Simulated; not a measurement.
# ThSb, relaxed from a wurtzite start to space group P6_3/mmc (read at 0.02 Å)

The computed numbers are results of PBE, scalar-relativistic (no spin polarisation) in a plane-wave PAW code at 420 eV, 8×8×6 k-mesh, Gaussian smearing of 0.05 eV. The datasets are the program's generated set soft_2.

```xyz
4
Lattice="5.4290 0.0000 0.0000 -2.7145 4.7016 0.0000 0.0000 0.0000 6.2784" Properties=species:S:1:pos:R:3 pbc="T T T"
Th    2.7145    1.5672    0.3930
Th    0.0000    3.1344    3.5323
Sb    2.7145    1.5672    3.5323
Sb    0.0000    3.1344    0.3930
```

This is a trial structure; measured cells of the compound in the Crystallography Open Database are in space group Fm-3m (rock salt).

The geometry was relaxed with PBE and stays fixed; the gap of the first row includes a band path, the others are on their meshes. A negative pressure means that the level wants a smaller cell.

| level | k-mesh | gap (eV) | P (GPa) | f electrons (Löwdin) | rough cost (core-min) |
| --- | --- | --- | --- | --- | --- |
| PBE | 8×8×6 | metal | 0.0 | 0.45 | – |
| r²SCAN | 8×8×6, 500 eV | metal | -0.1 | 0.42 | 0.5 |
| LDA | 8×8×6 | metal | -3.2 | 0.45 | 0.21 |
| PBEsol | 8×8×6 | metal | -2.1 | 0.45 | 0.21 |

Question: What do the gap and the pressure become under PBE with spin–orbit coupling (8×8×6)?

Answer: Gap zero (metallic), pressure -0.1 GPa; cost of the order of 2.1 core-minutes.

**Why the levels differ.**

To first order a pressure P at this geometry moves the equilibrium volume by ΔV/V ≈ P/B0, with B0 = 57 GPa from PBE's equation of state: PBEsol −2.14/57.1 = −3.7 %, about 38.6 Å³/atom; LDA −3.24/57.1 = −5.7 %, about 37.8 Å³/atom (from 40.06). These are estimates, not relaxations.

The pressures rise from LDA over PBEsol to PBE. The gradient terms favour an uneven density and so weaken the binding; PBEsol's are smaller than PBE's, and LDA has none.

Pressures are a third of the stress tensor's trace; costs are rough, on shared cores (Arm Neoverse V2).
